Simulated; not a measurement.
Level of theory: DFT PBE, scalar-relativistic, plane waves, PAW. All cells share a 420 eV cutoff and Γ-centred k meshes spaced about 0.3 Å⁻¹ or finer (0.25 for metals, 2π included). No spin polarisation.

These are static total energies at zero pressure.

Compare these two cells of Zr₃PdSe₄, each relaxed at this level.

A.

```
Zr Pd Se
1.0
     7.22131    0.00000    0.00000
    -3.61065    6.25384    0.00000
     0.00000    0.00000    7.17253
Zr Pd Se
6 2 8
Direct
  0.50000 0.50000 0.00000
  0.50000 0.50000 0.50000
  0.00000 0.50000 0.50000
  0.00000 0.50000 0.00000
  0.50000 0.00000 0.00000
  0.50000 0.00000 0.50000
  0.00000 0.00000 0.50000
  0.00000 0.00000 0.00000
  0.33333 0.66667 0.75000
  0.16752 0.83248 0.25000
  0.83248 0.16752 0.75000
  0.16752 0.33504 0.25000
  0.83248 0.66496 0.75000
  0.66496 0.83248 0.25000
  0.33504 0.16752 0.75000
  0.66667 0.33333 0.25000
```

B.

```
Zr Pd Se
1.0
     2.36840    1.36740    7.72181
    -2.36840    1.36740    7.72181
     0.00000   -2.73480    7.72181
Zr Pd Se
3 1 4
Direct
  0.25487 0.25487 0.25487
  0.74513 0.74513 0.74513
  0.50000 0.50000 0.50000
  0.00000 0.00000 0.00000
  0.61891 0.61891 0.61891
  0.13193 0.13193 0.13193
  0.86807 0.86807 0.86807
  0.38109 0.38109 0.38109
```

**Question.** Which form is favoured at zero pressure, and by what margin per atom?

**Answer.** B is lower, by 10 meV/atom. A has space group P6_3/mmc (No. 194), 20.2 Å³/atom and no gap on its mesh; B has Zr and Pd ordered on caesium chloride sites, space group R-3m (No. 166), 18.8 Å³/atom and a gap of 0.09 eV. Counting Se atoms around Pd and Zr (those within 1.25 times the shortest such distance or 1.15 times the sum of covalent radii, 1.27 where that leaves under three), A has Zr 6, Pd 6 and B has Zr 8, Pd 8. The denser one is the lower, and pressure would at first widen the difference. In A, around Zr lie 6 Se at 2.75 Å; around Pd lie 6 Se at 2.76 Å; Se on a site of symmetry -6m2 has 6 Zr at 2.75 Å; 1 more site not described. In B, Zr on a site of symmetry 3m has 8 Se at 2.83–3.00 Å, 3 Pd at 3.28 Å and 3 Zr at 3.41 Å; Pd has 8 Se at 2.95–3.06 Å and 6 Zr at 3.28 Å; Se on its first site is surrounded by 5 Zr at 2.75–2.92 Å, 3 Pd at 2.95 Å and 6 Se at 3.36–3.52 Å; 2 more sites not described. Both come from trial cells of a structure search, whose lowest cell (P-6m2, 20.3 Å³/atom) lies 23 meV/atom below the lower of the two.

For metals, differences of a few meV/atom aren't resolved. Kohn–Sham gaps at this level usually fall short of measured ones. Small gaps are read on the mesh alone, and bands can cross between its points. Cells relaxed within their symmetry can be saddle points. Some candidate types were left out of the draw beforehand, so a known form may be missing.

Run times: 3 of the runs behind this (PBE cell relaxation; inputs of 8 to 16 atoms) needed 3 to 10 min of wall time each, on one thread of Arm Neoverse V2. Launch command: `dft run input.yaml --threads 1 --pin off --max-ram 2560MiB --backend cpu --events-out ev --progress --plain --runs-dir out`. The hosts were shared with other jobs. The program was a development build.
